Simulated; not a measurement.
# VS (zincblende): a single-point run

Aim: a sound single-point run of VS (zincblende). The structure is shown as the input types it.

Computed with an electronic-structure code (DFT PBEsol, scalar-relativistic, plane waves, PAW, unless a step's input says otherwise).

1 further run of the same task is left out (set aside as unsound or not needed).

### Step 1. The starting structure

Symmetry: F-43m, No. 216, cubic system. Conventional cell: a = 5.285 Å, b = 5.285 Å, c = 5.285 Å, α = 90.00°, β = 90.00°, γ = 90.00°. Around V (site symmetry -43m) lie 4 S at 2.29 Å. Around S (site symmetry -43m) lie 4 V at 2.29 Å.

As a file:

```xyz
2
Lattice="0.0000 2.6426 2.6426 2.6426 0.0000 2.6426 2.6426 2.6426 0.0000" Properties=species:S:1:pos:R:3 pbc="T T T"
V     0.0000    0.0000    0.0000
S     1.3213    1.3213    1.3213
```

### Step 2. Input and run

input.yaml reads:

```yaml
crystal:
  lattice:
    - [0.0, 2.6425678156, 2.6425678156]
    - [2.6425678156, 0.0, 2.6425678156]
    - [2.6425678156, 2.6425678156, 0.0]
  atoms:
    - { symbol: V, position: [0.0, 0.0, 0.0], spin: 3.0 }
    - { symbol: S, position: [0.25, 0.25, 0.25] }
basis:
  ecutwfc: 420
  ecutrho_ratio: 4
kpoints:
  mp_grid: { grid: [10, 10, 10] }
hamiltonian:
  xc: pbesol
scf:
  occupations: { method: gaussian, width: 0.05 }
  convergence: { dr2_threshold: 1.0e-20 }
  max_iter: 50
output:
  forces: true
  stress: true
magnetization:
  spin_polarized: true
```

The run is started by

```bash
dft run input.yaml --threads 4 --pin off --max-ram 4096MiB --backend cpu --events-out ev --progress --plain --runs-dir out
```

Q: Will this input give a usable result? If not, why, and what should change?

The run converged and reported no error, with warnings (stability check not made). That alone doesn't make the input a sound one.

The suspect setting: scf.convergence.dr2_threshold is 1.0e-20. The risk: threshold needlessly tight. Once met, so tight a threshold does no harm; it costs cycles.

Run again and compare: delete scf.convergence.dr2_threshold (the default then holds).

Of two timed runs behind this (inputs of 2 atoms), the shorter took 5.4 s of wall time and the longer 13 s, on 4 threads of Arm Neoverse N1. Of these: PBEsol single point, 5.4 s. The hosts were shared, and the program was a development build.
